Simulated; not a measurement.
input.yaml

```yaml
crystal:
  lattice:
    - [2.7788548939, 0.0, 0.0]
    - [0.0, 2.7788548939, 0.0]
    - [0.0, 0.0, 3.9228319173]
  atoms:
    - { symbol: Pd, position: [1.0, 0.0, 0.0], spin: 0.3 }
    - { symbol: Pd, position: [0.5, 0.5, 0.5], spin: 0.3 }
hamiltonian:
  xc: rpbe
  pseudopotentials:
    kind: paw
    paw:
      Pd: "pseudopotentials/Pd.paw"
basis:
  ecutwfc: 420
  fft_grid_basis: typed
kpoints:
  mp_grid: { grid: [18, 18, 13], shift: [0, 0, 0] }
magnetization:
  spin_polarized: true
scf:
  occupations: { method: fermi_dirac, width: 0.05 }
output:
  stress: true
```

and its output:

```
Engine: dft, x86_64-unknown-linux-gnu
Pseudopotentials: kind: paw
Pseudopotential: Pd, paw, valence charge 18, recommended cutoff 420 eV (normal) 
Functional definition: RPBE
  parameter kappa = 0.804
  parameter beta = 0.06672455060314922
  exchange = rpbe_x(kappa = kappa, mu = beta*pi^2/3)
  correlation = pbe_c(beta = beta)
Crystal: 2 atoms, lattice volume = 30.292 Å³
Basis set: ecut = 420 eV, 609 PW (Γ)
Bands: 23, of which v1, the nominal top of the filled ones, is band 18 counted from 1 (17 counted from 0)
Symmetry: 32 space group operations
Space group: I4/mmm (ITA 139), of the structure as read, at distance tolerance 3.1e-5 Å
Magnetic group: BNS 139.531 (UNI 1191), of the structure as read, at distance tolerance 3.1e-5 Å
k-points: 385 of 4212
Non-local potential: Pd, projectors of the file, l = 0: 2, l = 1: 2, l = 2: 2, l = 3: 1
PAW form: soft (Blöchl's): semilocal exchange-correlation on the pseudo side does not see the compensation charge
PAW frozen core: Pd, regenerated for the run's functional, and the local potential with it (the file was generated under x = pbe(κ = 0.804, μ = 0.2195149727645171), c = pbe(β = 0.06672455060314922))
PAW one-centre angular grid: Pd, 590 points (default); XC on 64 Gauss nodes
Initial density: superposition of atomic densities (chi_scale 0.1, normalization cell)
Starting moments: Σ|m| = 0.6 μB on 2 of 2 sites
Initial wavefunctions: pseudopotential atomic-orbital guess
Functional: x = rpbe, c = pbe(β = 0.06672455060314922)
SCF iter   1: F=—  HF=-13962.726654 eV  |F-HF|=—  |Δ(HF+E_count)|=         —  Δρ=7.56e-2 (↑7.56e-2 ↓6.94e-2)  dr2=6.40e0  dr2_m=9.08e-3  M=0.458 μB ∫|m|=0.466 μB  β_m=0.30  ethr=3.10e-3  ⟨swp⟩=5.1  Hψ=75190  notcnv=0
spin=Collinear: Kerker preconditioning applied to the charge; magnetization (m = ρ↑ − ρ↓) channel mixes plain (no charge-response kernel on spin).
SCF iter   2: F=—  HF=-13961.653704 eV  |F-HF|=—  |Δ(HF+E_count)|=    1.07e0  Δρ=4.45e-2 (↑4.45e-2 ↓4.12e-2)  dr2=2.23e0  dr2_m=4.80e-3  M=0.446 μB ∫|m|=0.461 μB  β_m=0.30  ethr=3.10e-3  ⟨swp⟩=2.5  Hψ=34981  notcnv=0  defer=235
spin-set hold released at iteration 2 (site moments show no strong build): the magnetisation degrees of freedom join the quasi-Newton model from the next iteration; the mixer history was kept
SCF iter   3: F=—  HF=-13961.125219 eV  |F-HF|=—  |Δ(HF+E_count)|=   5.28e-1  Δρ=1.59e-2 (↑1.30e-2 ↓1.59e-2)  dr2=9.91e-2  dr2_m=2.11e-3  M=0.448 μB ∫|m|=0.468 μB  β_m=0.30  ethr=3.10e-3  ⟨swp⟩=2.1  Hψ=28743  notcnv=0  defer=235
SCF iter   4: F=—  HF=-13961.135543 eV  |F-HF|=—  |Δ(HF+E_count)|=   1.03e-2  Δρ=4.27e-3 (↑4.27e-3 ↓4.25e-3)  dr2=5.80e-3  dr2_m=3.22e-3  M=0.464 μB ∫|m|=0.480 μB  β_m=0.65  ethr=2.75e-4  ⟨swp⟩=2.0  Hψ=39664  notcnv=0  defer=297
SCF iter   5: F=—  HF=-13961.139271 eV  |F-HF|=—  |Δ(HF+E_count)|=   3.73e-3  Δρ=2.15e-3 (↑1.85e-3 ↓2.15e-3)  dr2=1.07e-3  dr2_m=6.59e-4  M=0.453 μB ∫|m|=0.478 μB  β_m=0.82  ethr=1.61e-5  ⟨swp⟩=2.6  Hψ=25943  notcnv=0  defer=297
SCF iter   6: F=—  HF=-13961.140541 eV  |F-HF|=—  |Δ(HF+E_count)|=   1.27e-3  Δρ=2.79e-4 (↑2.79e-4 ↓2.50e-4)  dr2=6.30e-5  dr2_m=1.98e-6  M=0.441 μB ∫|m|=0.474 μB  β_m=0.91  ethr=2.96e-6  ⟨swp⟩=2.5  Hψ=28444  notcnv=0  defer=297
SCF iter   7: F=—  HF=-13961.140571 eV  |F-HF|=—  |Δ(HF+E_count)|=   3.02e-5  Δρ=9.97e-5 (↑4.89e-5 ↓9.97e-5)  dr2=3.91e-6  dr2_m=6.49e-7  M=0.438 μB ∫|m|=0.471 μB  β_m=0.96  ethr=1.75e-7  ⟨swp⟩=2.2  Hψ=23153  notcnv=0  defer=297
SCF iter   8: F=—  HF=-13961.140572 eV  |F-HF|=—  |Δ(HF+E_count)|=   1.18e-6  Δρ=5.19e-5 (↑5.19e-5 ↓4.35e-5)  dr2=5.97e-8  dr2_m=6.03e-7  M=0.437 μB ∫|m|=0.469 μB  β_m=0.98  ethr=2.78e-10  ⟨swp⟩=2.7  Hψ=63887  notcnv=0
SCF iter   9: F=—  HF=-13961.140573 eV  |F-HF|=—  |Δ(HF+E_count)|=   7.07e-7  Δρ=3.87e-5 (↑3.82e-5 ↓3.87e-5)  dr2=1.03e-8  dr2_m=4.07e-7  M=0.435 μB ∫|m|=0.467 μB  β_m=0.99  ethr=1.66e-10  ⟨swp⟩=4.0  Hψ=52891  notcnv=0
SCF iter  10: F=—  HF=-13961.140574 eV  |F-HF|=—  |Δ(HF+E_count)|=   1.08e-6  Δρ=1.45e-5 (↑1.08e-5 ↓1.45e-5)  dr2=1.61e-8  dr2_m=3.89e-8  M=0.429 μB ∫|m|=0.461 μB  β_m=0.99  ethr=2.86e-11  ⟨swp⟩=4.0  Hψ=56519  notcnv=0
SCF iter  11: F=-13961.140574 eV  HF=-13961.140574 eV  |F-HF|=7.40e-10  |Δ(HF+E_count)|=   1.40e-7  Δρ=1.32e-6 (↑1.07e-6 ↓1.32e-6)  dr2=4.96e-10  dr2_m=1.02e-10  M=0.426 μB ∫|m|=0.458 μB  ethr=2.86e-11  ⟨swp⟩=4.0  Hψ=54342  notcnv=0
SCF 1 converged in 11 iterations: F = -13961.140574 eV  dr2 = 4.96e-10
SCF converged after 11 iterations
Magnetization: 0.4261 μB (18.2130 up, 17.7870 down)
Absolute magnetization: 0.4578 μB (∫|ρ↑−ρ↓|, with the PAW one-centre terms)
Spin contamination: 0.0012 ħ² per cell (⟨S²⟩ above its minimum at these occupations)
Per-site moments (μB) at R_I (Å): [(0.2202031684021402, 1.1452481266231422), (0.22020316840214044, 1.1452481266231422)]
Free energy (F): -13961.140574 eV
Harris-Foulkes:  -13961.140574 eV  (|F-HF|=7.40e-10)
Internal energy: -13961.105249 eV  (E = F + TS)
E sigma→0 (E₀):  -13961.122911 eV
Entropy (-TS):   -0.035325 eV (-17.662 meV/atom)
Fermi energy:    19.237402 eV
--- Per-component energies (eV) ---
  E_band       = -290.594818
  E_kinetic    = 1027.363051
  E_local      = -3572.536648  (includes V_loc(G=0)·N_el)
  E_nonlocal   = 432.688830
  E_hartree    = 1451.389596
  E_xc         = -337.719319
  E_vxc        = -423.084183  (∫ρ·V_xc dr)
  E_paw        = -7515.760583  (= ΣΔE_a)
  E_vpaw       = -657.804975  (= ΣTr[D̂ρ^β])
  E_aug_tail   = 0.000371  (compensation charges beyond the density's cutoff)
  E_ewald      = -5446.312864
  E_core_change = -0.217683  (= ΣΔE_core)
  E_smearing   = -0.035325  (= −TS)
  E_closure    = 0.000000  (closes the sum)
  Σ components = -13961.140574   (vs F -13961.140574, Δ=0.00e0)
--- Stress (GPa, compression-positive) ---
        6.739902      -0.000000       0.000000
       -0.000000       6.739902       0.000000
        0.000000       0.000000       6.834907
  P = ⅓ Tr σ = 6.7716 GPa (67.716 kbar)
```

The RPBE equation of state behind this (2 atoms in its input) took 45 s of wall time on one thread (processor not recorded). The program was a development build.
